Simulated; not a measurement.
The calculation used DFT PBE, scalar-relativistic, plane waves, PAW. Each cell gets a short relaxation within its symmetry: 420 eV, a coarse mesh through Γ, smearing of 0.2 eV, at most 16 steps to 0.08 eV/Å and 0.8 GPa. No spin polarisation. Energies are free energies per atom, good to about 0.1 eV/atom between metallic cells, end volumes are rough, and groups of ends are read at 0.1 Å.

Two unrelaxed guesses for Hf₅H₂:

A.

```cif
data_structure
_symmetry_space_group_name_H-M 'P6_3/mmc'
_symmetry_Int_Tables_number 194
_cell_length_a 3.1500
_cell_length_b 3.1500
_cell_length_c 25.2000
_cell_angle_alpha 90.000
_cell_angle_beta 90.000
_cell_angle_gamma 120.000
_cell_volume 216.55
loop_
_atom_site_label
_atom_site_type_symbol
_atom_site_symmetry_multiplicity
_atom_site_Wyckoff_symbol
_atom_site_fract_x
_atom_site_fract_y
_atom_site_fract_z
_atom_site_occupancy
Hf1 Hf 4 f 0.33333 0.66667 0.05000 1
Hf2 Hf 4 f 0.66667 0.33333 0.15000 1
Hf3 Hf 2 c 0.33333 0.66667 0.25000 1
H1 H 4 e 0.00000 0.00000 0.10000 1
```

B.

```cif
data_structure
_symmetry_space_group_name_H-M 'P6/mmm'
_symmetry_Int_Tables_number 191
_cell_length_a 4.7386
_cell_length_b 4.7386
_cell_length_c 6.6269
_cell_angle_alpha 90.000
_cell_angle_beta 90.000
_cell_angle_gamma 120.000
_cell_volume 128.87
loop_
_atom_site_label
_atom_site_type_symbol
_atom_site_symmetry_multiplicity
_atom_site_Wyckoff_symbol
_atom_site_fract_x
_atom_site_fract_y
_atom_site_fract_z
_atom_site_occupancy
Hf1 Hf 3 f 0.50000 0.00000 0.00000 1
Hf2 Hf 2 e 0.00000 0.00000 0.26617 1
H1 H 1 b 0.00000 0.00000 0.50000 1
H2 H 1 a 0.00000 0.00000 0.00000 1
```

**Question.** Does the order of the two change on relaxation?

**Answer.** As given, A is lower by 2.04 eV/atom. Relaxed, A is lower by 1.09 eV/atom, so the order holds. A goes from P6_3/mmc at 15.5 Å³/atom to P6_3/mmc at 16.5 Å³/atom and gains 0.04 eV/atom. B goes from P6/mmm at 18.4 Å³/atom to P6/mmm at 28.5 Å³/atom and gains 0.99 eV/atom. The closest pair in A goes from Hf–H at 2.21 Å to Hf–H at 2.28 Å. The closest pair in B goes from Hf–H at 1.55 Å to Hf–H at 1.80 Å. At the end: counting Hf atoms around H (those within 1.25 times the shortest such distance or 1.15 times the sum of covalent radii), A has H 6 and B has H 2.

Spin–orbit coupling, which can matter for Hf, is left out. With hydrogen, zero-point motion can shift such differences by 10 meV/atom or more.

Timing: of two of the runs behind this (PBE cell relaxation; inputs of 7 to 14 atoms), the shorter took 45 s of wall time and the longer 69 s, on one thread of Intel Xeon 6975P-C (Granite Rapids). Launch command: `dft run input.yaml --threads 1 --pin off --max-ram 2560MiB --backend cpu --events-out ev --progress --plain --runs-dir out`. The hosts were shared, and the program was a development build.
